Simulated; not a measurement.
**GeTe: elastic constants**

Computed with an electronic-structure code (DFT r²SCAN, frozen-core PAW, scalar-relativistic unless said, unless a step's input says otherwise).

## 1. The starting structure

Symmetry: R3m, No. 160, trigonal system. Conventional cell: a = 4.189 Å, b = 4.189 Å, c = 11.037 Å, α = 90.00°, β = 90.00°, γ = 120.00°. Ge (site symmetry 3m) is surrounded by 3 Te at 2.81 Å. Around Te (site symmetry 3m) lie 3 Ge at 2.81 Å.

Coordinates:

```
Ge Te
1.0
     2.09449    1.20926    3.67903
    -2.09449    1.20926    3.67903
     0.00000   -2.41851    3.67903
Ge Te
1 1
Direct
  0.00778 0.00778 0.00778
  0.47122 0.47122 0.47122
```

Cartesian axes are those of the input's lattice vectors. The structure comes from a database and needn't be the usual phase.

## 2. Cell and atoms relaxed, PAW

Contents of input.yaml:

```yaml
crystal:
  lattice:
    - [2.09449339721, 1.20925632669, 3.6790257848]
    - [-2.09449339721, 1.20925632669, 3.6790257848]
    - [0.0, -2.41851265339, 3.6790257848]
  atoms:
    - { symbol: Ge, position: [0.00777681, 0.00777681, 0.00777681] }
    - { symbol: Te, position: [0.47122319, 0.47122319, 0.47122319] }
kpoints:
  mp_grid: { grid: [14, 14, 14] }
scf:
  occupations: { method: fermi_dirac, width: 0.1 }
hamiltonian:
  xc: r2scan
  pseudopotentials: { kind: paw }
relax:
  f_tol: 0.002
  max_steps: 80
  cell: {}
output:
  forces: true
  stress: true
  write_density: true
  write_potential: true
  elf: true
  volumetric_format: npy
```

On the command line:

```console
$ dft run input.yaml --threads 1 --pin off --max-ram 2560MiB --backend cpu --events-out ev --progress --plain --runs-dir out
```

Q: Estimate wall time and peak memory on 1 thread of Intel Xeon 6975P-C (Granite Rapids), shared host.

About 2.2 min, with a peak of 0.88 GiB.
